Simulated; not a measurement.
**YSc$_{3}$O$_{6}$ (Cm) at 2 levels of theory**

One geometry, relaxed with PBE; plane waves with PAW potentials, scalar-relativistic. No spin polarisation. Gaps are the least over mesh and band path; pressure is positive in compression.

```cif
data_structure
_symmetry_space_group_name_H-M 'Cm'
_symmetry_Int_Tables_number 8
_cell_length_a 6.4119
_cell_length_b 3.2870
_cell_length_c 11.4646
_cell_angle_alpha 90.000
_cell_angle_beta 95.311
_cell_angle_gamma 90.000
_cell_volume 240.59
loop_
_atom_site_label
_atom_site_type_symbol
_atom_site_symmetry_multiplicity
_atom_site_Wyckoff_symbol
_atom_site_fract_x
_atom_site_fract_y
_atom_site_fract_z
_atom_site_occupancy
Y1 Y 2 a 0.35023 0.00000 0.88013 1
Sc1 Sc 2 a 0.36516 0.00000 0.37529 1
Sc2 Sc 2 a 0.14235 0.50000 0.13933 1
Sc3 Sc 2 a 0.13169 0.50000 0.62428 1
O1 O 2 a 0.33645 0.00000 0.17934 1
O2 O 2 a 0.32245 0.00000 0.66427 1
O3 O 2 a 0.16947 0.50000 0.32449 1
O4 O 2 a 0.15612 0.50000 0.81378 1
O5 O 2 a 0.02281 0.00000 0.00632 1
O6 O 2 a 0.49756 0.50000 0.49275 1
```

```tsv
level	cutoff (eV)	k mesh	gap (eV)	pressure (GPa)
PBE	420	8×8×2	3.45	0.0
```

Problem. What comes out on the same cell with r2SCAN?

Solution.
```csv
level,cutoff (eV),k mesh,gap (eV),pressure (GPa)
r2SCAN,500,8×8×2,3.91,-3.2
```

The structure comes from a generated guess; another structure or a mixture of phases may lie lower.

Wall times with 10 atoms in the input, where recorded: PBE cell relaxation, 52 s; PBE single point, 76 s; r2SCAN single point, 77 s. They ran on 4 threads of Intel Xeon at 2.7 GHz. Launch command: `dft run input.yaml --threads 4 --pin off --max-ram 8192MiB --backend cpu --events-out ev --progress --plain --runs-dir out`. Each time covers all that its run computed. The hosts were shared with other jobs. The program was a development build.
